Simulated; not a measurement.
The cell is a free-standing Janus 1T monolayer of BaFCl; cell and atoms were relaxed with r2SCAN. The sheet's in-plane cell has a = 4.394 Å, b = 4.394 Å (γ = 120.0°), and its outermost atoms lie 2.46 Å apart along the normal. Ba is surrounded by 3 F at 2.67 Å and 3 Cl at 3.01 Å; F is surrounded by 3 Ba at 2.67 Å; Cl is surrounded by 3 Ba at 3.01 Å.

```cif
data_structure
_symmetry_space_group_name_H-M 'P 1'
_symmetry_Int_Tables_number 1
_cell_length_a 4.3938
_cell_length_b 4.3938
_cell_length_c 30.4772
_cell_angle_alpha 90.000
_cell_angle_beta 90.000
_cell_angle_gamma 120.000
_cell_volume 509.55
loop_
_atom_site_label
_atom_site_type_symbol
_atom_site_fract_x
_atom_site_fract_y
_atom_site_fract_z
_atom_site_occupancy
Ba1 Ba 0.00000 0.00000 0.30397 1
F1 F 0.33333 0.66667 0.33141 1
Cl1 Cl 0.66667 0.33333 0.25053 1
```
Periodic in the plane only; c spans the vacuum.

4 runs of a plane-wave code on this cell differ in the functional (and in the settings that go with it). Levels are in eV from each run's valence top; v1 is the last filled band, c1 the first empty one.

Run A, mean stress -1.7 N/m (compression positive):
```tsv
point	v2	v1	c1	c2
Γ	0.00	0.00	4.94	6.34
M	-0.08	-0.08	5.82	6.54
K	-0.12	-0.07	5.95	6.69
```

Run B, mean stress +1.8 N/m (compression positive):
```tsv
point	v2	v1	c1	c2
Γ	0.00	0.00	10.25	10.92
M	-0.05	-0.02	12.79	12.86
K	-0.10	0.00	13.57	13.63
```

Run C, mean stress 0.0 N/m (compression positive):
```tsv
point	v2	v1	c1	c2
Γ	0.00	0.00	6.02	7.08
M	-0.07	-0.06	7.35	7.85
K	-0.10	-0.04	7.48	8.10
```

Run D, mean stress 0.0 N/m (compression positive):
```tsv
point	v2	v1	c1	c2
Γ	0.00	0.00	6.69	7.53
M	-0.07	-0.06	8.12	8.58
K	-0.10	-0.05	8.24	8.85
```

Question: Match the runs to LDA, HSE06, PBE0, Hartree-Fock.

Answer: A is LDA, B is Hartree-Fock, C is HSE06, D is PBE0. In order of the gap: LDA 4.94, HSE06 6.02, PBE0 6.69, Hartree-Fock 10.25 eV.

Values at 0 K without nuclear motion; spin polarisation is off, and the phase may be a hypothetical one.

Spin-orbit coupling is left out.

The stress of a hybrid is loosely converged in these runs.

The meshes of the hybrids are coarse, so their gaps aren't converged to the digits shown.

Run times: 7 timed runs behind this (inputs of 3 atoms) took 2.1 s to 3 min of wall time each (median 23 s), on 4 threads of Intel Xeon 6975P-C (Granite Rapids). Of these: LDA single point, 2.1 s; PBE band structure, 3.5 s; PBE relaxation, 13 s; r2SCAN relaxation, 23 s; PBE0 single point, 1.7 min; HSE06 single point, 1.9 min. Launch command: `dft run input.yaml --threads 4 --pin off --max-ram 5529MiB --backend cpu --events-out ev --progress --plain --runs-dir out`. The times give a sense of scale, and aren't a controlled comparison. The hosts were shared with other jobs. The program was a development build.
